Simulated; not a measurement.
Put Sc2InSb3 in P-4m2 (No. 115): Sc on 2g; In on 1a; Sb on 1b and 2g. A trial structure of Sc2InSb3 was built thus: species swapped into a database cell of Zr2CuSb3, with Sc on the Zr sites and In on the Cu sites.

Method: DFT PBE, scalar-relativistic, plane waves, PAW. Cutoff 420 eV, Γ-centred mesh, Gaussian smearing, no spin polarisation.

Formation energies are uncorrected and refer to the elements' standard structures at the same level.

Question: Give the relaxed lattice parameters and positions.

Answer:

Space group P-4m2 (No. 115). a = 4.213 Å, b = 4.213 Å, c = 8.462 Å, α = 90.00°, β = 90.00°, γ = 90.00°
```csv
atom,site,symmetry,x,y,z
Sc,2g,2mm.,0.0000,0.5000,0.7085
In,1a,-4m2,0.0000,0.0000,0.0000
Sb,1b,-4m2,0.5000,0.5000,0.0000
Sb,2g,2mm.,0.0000,0.5000,0.3506
```

Sc is surrounded by 5 Sb at 3.02–3.03 Å, 2 In at 3.24 Å and 2 Sb at 3.24 Å; In is surrounded by 4 Sb at 2.98 Å, 4 Sc at 3.24 Å and 4 Sb at 3.64 Å; Sb on a site of symmetry -4m2 is surrounded by 4 In at 2.98 Å, 4 Sc at 3.24 Å and 4 Sb at 3.64 Å; Sb on a site of symmetry 2mm is surrounded by 5 Sc at 3.02–3.03 Å, 2 In at 3.64 Å and 2 Sb at 3.64 Å. Another local minimum with the same sites may exist.

Question: Where does its energy lie, and is it a metal?

Answer: The energy over the elements is −0.50 eV/atom. The gap on the 8×8×4 mesh of the 6-atom cell is 0 eV (a metal).

The last run used Gaussian smearing of 0.10 eV. These runs have no spin–orbit coupling, which can matter for Sb. Symmetry constrained the relaxation, so the result can be a saddle point. Another cell of the same search, in I4/mmm, lies 49 meV/atom lower, so this cell isn't the stable form at this level.

Wall-clock times with 6 atoms in the input, where recorded: PBE single point, 32 s; PBE cell relaxation (3 runs), 62 s to 3.7 min each. They ran on one thread of Arm Neoverse V2. Launch command: `dft run input.yaml --threads 1 --pin off --max-ram 2560MiB --backend cpu --events-out ev --progress --plain --runs-dir out`. This isn't a like-for-like benchmark. The hosts were shared, so the times are rough. The program was a development build.
